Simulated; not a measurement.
Structure: GaP (honeycomb monolayer), at its r2SCAN minimum. The sheet's in-plane cell has a = 3.869 Å, b = 3.869 Å (γ = 120.0°), and its outermost atoms lie 0.27 Å apart along the normal. Ga is surrounded by 3 P at 2.25 Å; P is surrounded by 3 Ga at 2.25 Å.

```xyz
2
Lattice="3.8690 0.0000 0.0000 -1.9345 3.3507 0.0000 0.0000 0.0000 24.6000" Properties=species:S:1:pos:R:3 pbc="T T F"
Ga    0.0000    2.2338    8.0639
P     1.9345    1.1169    8.3361
```
Two periodic directions, a and b.

The questions ask for values computed with an electronic-structure code on this geometry. (Calculated; non-magnetic; the phase may be known or hypothetical.)

Given (12×12×1 mesh): The PBE gap is indirect, 1.69 eV (K to Γ), below the direct gap of 2.29 eV at Γ.

Q: Estimate the gap with PBE+SOC on 12×12×1.

A: With PBE+SOC the valence top lies at K and the conduction bottom at Γ, 1.68 eV higher; the smallest vertical gap, at Γ, is 2.25 eV. The gap differs by -0.01 eV from PBE's.

Q: What does HSE06 give for the gap (6×6×1 mesh)?

A: With HSE06 the valence top lies at K and the conduction bottom at Γ, 2.68 eV higher; the smallest vertical gap, at K, is 3.06 eV. The gap differs by +0.99 eV from PBE's.

Q: Order these levels by the gap that they give, smallest first.
A. HSE06
B. PBE0
C. LC-ωPBE
D. r2SCAN
E. PBE
F. r2SCANh
G. LDA

A: G (1.48 eV), E (1.69 eV), D (2.19 eV), A (2.68 eV), F (2.76 eV), B (3.36 eV), C (7.67 eV).

Q: What do these levels agree on?

A: r2SCAN covers 51 % of the step from PBE to HSE06. Spin-orbit coupling moves the least or the direct gap by up to 0.04 eV, so it can be left out where a tenth of an eV counts. All these functionals give a gap of the same kind, indirect.

Only the levels marked +SOC include spin-orbit coupling.

The meshes of the hybrids are coarse, so their gaps aren't converged to the digits shown.

Time and hardware: 11 timed runs behind this (inputs of 2 atoms) took 4.1 to 22 s of wall time each (median 11 s), on 2 threads of AMD EPYC 7R13 (Zen 3), plus one NVIDIA H100 GPU for 8 of the runs. For example: LDA single point, 4.1 s on 2 threads; r2SCAN relaxation, 9.9 s on one NVIDIA H100 GPU, with 2 threads; LC-wPBE single point, 15 s on one NVIDIA H100 GPU, with 2 threads; r2SCANh single point, 22 s on one NVIDIA H100 GPU, with 2 threads. Each time covers all that its run computed. The hosts were shared, and the program was a development build.
